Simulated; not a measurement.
# GeMo3: relaxing the atoms in a fixed cell

Wanted: the geometry at rest of GeMo3 (a borrowed structure type, volume estimated), relaxing the atoms in a fixed cell, and its electronic structure there.

All numbers below are computed with an electronic-structure code (DFT, r2SCAN, no spin polarisation, plane waves, PAW).

The structure is cubic, space group Pm-3n (No. 223). The conventional cell has a = 5.011 Å, b = 5.011 Å, c = 5.011 Å, α = 90.00°, β = 90.00°, γ = 90.00°. Mo (site symmetry -4m2) is surrounded by 2 Mo at 2.51 Å and 4 Ge at 2.80 Å. Ge (site symmetry m-3) has 12 Mo at 2.80 Å as nearest neighbours.

Structure file:

```
CELL_PARAMETERS angstrom
5.01072 0.00000 0.00000
0.00000 5.01072 0.00000
0.00000 0.00000 5.01072
ATOMIC_POSITIONS crystal
Mo 0.25000 0.00000 0.50000
Mo 0.50000 0.75000 0.00000
Mo 0.75000 0.00000 0.50000
Mo 0.50000 0.25000 0.00000
Mo 0.00000 0.50000 0.75000
Mo 0.00000 0.50000 0.25000
Ge 0.00000 0.00000 0.00000
Ge 0.50000 0.50000 0.50000
```

The first density is read from a saved solution for the starting cell.

The structure above is the start of the run; the results belong to its end.

| quantity | value |
| --- | --- |
| moves | 0 |
| energy gained | 0.0 meV/atom |
| largest move | 0.00 Å |
| space group (0.01 Å), before / after | Pm-3n / Pm-3n |
| pressure left in the fixed cell | -11.1 GPa |
| character | metal |
| density of states, mean within 0.25 eV of the Fermi level | 4.1 per eV per cell |
| Bader charges | Mo +0.21, Ge -0.63 e |

In words: In the fixed cell the atoms end where they began within the cell. The fixed cell still holds a mean pressure of -11.1 GPa, so it would shrink if let free. With 48 symmetry operations imposed, the end may be a saddle point towards distortions that break them. The cell is metallic; within 0.25 eV of the Fermi level the density of states averages 4.1 per eV per cell, mostly Mo d (89 %). Mo loses most charge (+0.21 e on average) and Ge gains most (-0.63 e), against the order of Pauling's electronegativities.

Keep in mind: the SCF threshold is loose for a stress.

Which input would start the first run of this session?

A: The one that was run. It is one of several that fit.

Contents of input.yaml:

```yaml
crystal:
  lattice:
    - [5.010719, 0.0, 0.0]
    - [0.0, 5.010719, 0.0]
    - [0.0, 0.0, 5.010719]
  atoms:
    - { symbol: Mo, position: [0.25, 0.0, 0.5] }
    - { symbol: Mo, position: [0.5, 0.75, 0.0] }
    - { symbol: Mo, position: [0.75, 0.0, 0.5] }
    - { symbol: Mo, position: [0.5, 0.25, 0.0] }
    - { symbol: Mo, position: [0.0, 0.5, 0.75] }
    - { symbol: Mo, position: [0.0, 0.5, 0.25] }
    - { symbol: Ge, position: [0.0, 0.0, 0.0] }
    - { symbol: Ge, position: [0.5, 0.5, 0.5] }
  symmetry: { tolerance: 0.0003 }
kpoints:
  mp_grid: { grid: [5, 5, 5], shift: [0, 0, 0] }
magnetization:
  spin_polarized: false
scf:
  occupations: { method: methfessel_paxton, width: 0.0559 }
  lower_state_search: "off"
hamiltonian:
  pseudopotentials: { kind: paw }
  xc: r2scan
basis:
  ecutwfc: 500
  fft_grid_basis: typed
relax:
  max_steps: 60
output:
  forces: true
  stress: true
  eigenvalues: true
  bader: true
  populations: true
  elf: true
  write_potential: true
  volumetric_format: npy
  dos:
    e_range: [-12, 8]
    de: 0.05
    projected: { site_lists: { Ge: [Ge], Mo: [Mo] } }
checkpoint:
  read: saved_state
```

Started as:

```bash
dft run input.yaml --threads 2 --pin off --max-ram 2560MiB --backend cpu --events-out ev --progress --plain --runs-dir out
```

Time and hardware: the run behind this (8 atoms in its input) took 59 s of wall time on 2 threads (processor not recorded). The program was a development build.
